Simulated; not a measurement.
# CuPdF6: reading a single point

```
CELL_PARAMETERS angstrom
2.42186 4.28253 0.00000
-4.92939 0.00000 0.00000
-2.35501 -1.37504 9.18410
ATOMIC_POSITIONS crystal
F 0.36320 0.25190 0.12640
F 0.63680 0.74810 0.87360
Cu 0.00000 0.00000 0.00000
Cu 0.50000 0.50000 0.50000
F 0.70910 0.95830 0.12620
F 0.29090 0.04170 0.87380
F 0.46270 0.85540 0.37410
F 0.53730 0.14460 0.62590
F 0.99900 0.58480 0.12870
F 0.00100 0.41520 0.87130
F 0.08930 0.19600 0.37090
F 0.91070 0.80400 0.62910
F 0.75610 0.49430 0.37350
F 0.24390 0.50570 0.62650
Pd 0.73050 0.22360 0.25000
Pd 0.26950 0.77640 0.75000
```

Level: PBEsol, no spin polarisation; 420 eV; 4×4×2 (shifted by 0, 0.5, 0 steps) mesh; fermi-dirac occupations (width 0.0719 eV); the program, fixed geometry.

(1) Where is the largest force?

(2) What happens at the Fermi level?

(3) Is it stable against the elements?

(4) Is the cell too large or too small?

Origin: a known structure type with other elements, at an estimated volume, so it need not be a known compound. Caveats: many states at the Fermi level without spin polarisation, so a magnetic state may lie lower; the k mesh is coarse if the cell is a metal.

Answers

(1) The largest is on F11 (and as large on other atoms): 0.44 eV/Å, components (-0.14, 0.35, 0.23). It makes 139° with the line to a nearest neighbour, Pd15 at 1.91 Å, pointing away from it.

(2) It is a metal on this mesh, though the bands barely overlap, with about 16 states/eV a cell as the mean within 0.25 eV of the Fermi level, mostly Cu d (52 %) and F p (35 %).

(3) -1.34 eV an atom against the elements' usual phases (free molecules for gases, crystals otherwise, with no correction for O₂ or N₂), so it is bound against them; other compounds may still compete. Relaxing would lower it.

(4) The pressure is -0.9 GPa (compression positive), so with the atoms held at these fractions the cell would first shrink. The principal stresses -1.7, -0.8, -0.3 GPa differ, so its shape would change too.

The run behind this (16 atoms in its input) took 34 s (wall time) on one thread (processor not recorded). The program was a development build.
